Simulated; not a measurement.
Below is a relaxed structure of IrPt₂. The cell was found from a proposed guess, not taken from experiment.

The calculation used an electronic-structure code, DFT PBE, scalar-relativistic, plane waves, PAW. Cutoff 420 eV, Γ-centred mesh, Gaussian smearing, no spin polarisation.

```xyz
3
Lattice="-1.3932 1.3932 5.9002 1.3932 -1.3932 5.9002 1.3932 1.3932 -5.9002" Properties=species:S:1:pos:R:3 pbc="T T T"
Ir    0.0000    0.0000    0.0000
Pt    0.0000    0.0000    3.9775
Pt    0.0000    0.0000    7.8228
```

Formation energies are uncorrected and refer to the elements' standard structures at the same level.

Question: What space group does it have?

Answer: I4/mmm (No. 139), with Ir and Pt ordered on fcc sites. Conventional cell: a = 2.786 Å, c = 11.800 Å. Ir has 8 Pt at 2.75 Å and 4 Ir at 2.79 Å; Pt is surrounded by 4 Ir at 2.75 Å and 8 Pt at 2.79–2.85 Å.

Question: How far does it lie from the elements in energy?

Answer: +0.08 eV/atom. A positive value: parting into the elements would lower its energy.

Question: Is it a metal?

Answer: Yes, bands cross the Fermi level on the 18×18×18 mesh.

The last run used an 18×18×18 mesh for its 3-atom cell and Gaussian smearing of 0.10 eV. Spin–orbit coupling, which can matter for Ir and Pt, is left out. Symmetry constrained the relaxation, so the result can be a saddle point. Another cell of the same search, in P4/nmm, lies 67 meV/atom lower, so this cell isn't the stable form at this level.

Wall times, where recorded: PBE single point (3 atoms), 12 s; PBE cell relaxation (3 runs, 3 to 6 atoms), 21 s to 2 min each. They ran on one thread of Intel Xeon Platinum 8488C (Sapphire Rapids). The times give a sense of scale, and aren't a controlled comparison. The hosts were shared with other jobs. The program was a development build.
